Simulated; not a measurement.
**PtS: the effect of exact exchange**

PtS:

```xyz
2
Lattice="3.5288 0.0000 0.0000 -1.7644 3.0560 0.0000 0.0000 0.0000 3.4439" Properties=species:S:1:pos:R:3 pbc="T T T"
Pt    0.0000    0.0000    0.0000
S     1.7644    1.0187    1.7219
```

The cell comes from a database or a generator and needn't be the stable form of this composition.

Alike in all runs:

```yaml
Program: an electronic-structure code
Task: single point
Functional: HSE06 form with a typed share of exact exchange
Potentials_or_basis: built-in PAW
Cutoff: "420 eV (not typed: the program's choice for these potentials)"
k_mesh: 5 × 5 × 4
Occupations: fermi-dirac, width 0.05 eV
Spin: no spin polarisation
```

```tsv
exact exchange	pressure (GPa)
0.05	-12.6
0.1	-13.5
0.15	-14.4
0.2	-15.2
0.25	-16.0
0.3	?
0.4	-18.3
0.5	-19.8
```

Question: What does the run with exact exchange 0.3 give?

Answer: Pressure -16.8 GPa.

Worked out: A parabola through the other rows of the pressure, of slope -15.7 GPa per unit of exact exchange there, gives -16.8 GPa, against the run's -16.8.

Caveats: all runs use coarse meshes; the PAW data sets come from PBE, with cores solved anew for the run's functional, which leaves a small shift of forces and pressure; the thresholds are loose for stress.

Run times: 8 timed runs behind this (inputs of 2 atoms) needed 15 to 20 s of wall time each (median 16 s), on 2 threads of Intel Xeon Platinum 8375C (Ice Lake). Launch command: `dft run input.yaml --threads 2 --pin off --max-ram 5632MiB --backend cpu --events-out ev --progress --plain --runs-dir out`. The hosts were shared with other jobs. The program was a development build.
